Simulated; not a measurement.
Level of theory: DFT PBE, scalar-relativistic, plane waves, PAW. Settings: cutoff 420 eV, Γ-centred meshes spaced at most about 0.3 Å⁻¹, and about 0.25 Å⁻¹ or finer for metals (2π included), Gaussian smearing. No spin polarisation.

All energies are static (0 K, no zero-point motion).

Compare these two cells of RbGe₂, each relaxed at this level.

A.

```cif
data_structure
_symmetry_space_group_name_H-M 'I4_1/amd:1'
_symmetry_Int_Tables_number 141
_cell_length_a 4.9871
_cell_length_b 4.9871
_cell_length_c 14.9361
_cell_angle_alpha 90.000
_cell_angle_beta 90.000
_cell_angle_gamma 90.000
_cell_volume 371.49
loop_
_atom_site_label
_atom_site_type_symbol
_atom_site_symmetry_multiplicity
_atom_site_Wyckoff_symbol
_atom_site_fract_x
_atom_site_fract_y
_atom_site_fract_z
_atom_site_occupancy
Rb1 Rb 4 a 0.00000 0.00000 0.00000 1
Ge1 Ge 8 e 0.00000 0.00000 0.41447 1
```

B.

```cif
data_structure
_symmetry_space_group_name_H-M 'I4/mmm'
_symmetry_Int_Tables_number 139
_cell_length_a 3.8169
_cell_length_b 3.8169
_cell_length_c 12.5762
_cell_angle_alpha 90.000
_cell_angle_beta 90.000
_cell_angle_gamma 90.000
_cell_volume 183.22
loop_
_atom_site_label
_atom_site_type_symbol
_atom_site_symmetry_multiplicity
_atom_site_Wyckoff_symbol
_atom_site_fract_x
_atom_site_fract_y
_atom_site_fract_z
_atom_site_occupancy
Rb1 Rb 2 a 0.00000 0.00000 0.00000 1
Ge1 Ge 4 d 0.00000 0.50000 0.25000 1
```

Question: Which form is favoured at zero pressure, and by what margin per atom?

Answer: A is lower, by 70 meV/atom. A has the ThSi2 type, space group I4_1/amd (No. 141), 31.0 Å³/atom and no gap on its mesh; B has space group I4/mmm (No. 139), 30.5 Å³/atom and no gap. Counting Ge atoms around Rb (those within 1.25 times the shortest such distance or 1.15 times the sum of covalent radii), A has Rb 12 and B has Rb 8. A holds Ge–Ge pairs (shortest 2.56 Å); in B the shortest Ge–Ge distance is 2.70 Å, near bonding range too. Even the lower one lies +0.07 eV/atom against the reference forms of the elements (uncorrected), so neither is stable at this level. Both come from invented guesses.

Cells relaxed within their symmetry can be saddle points.
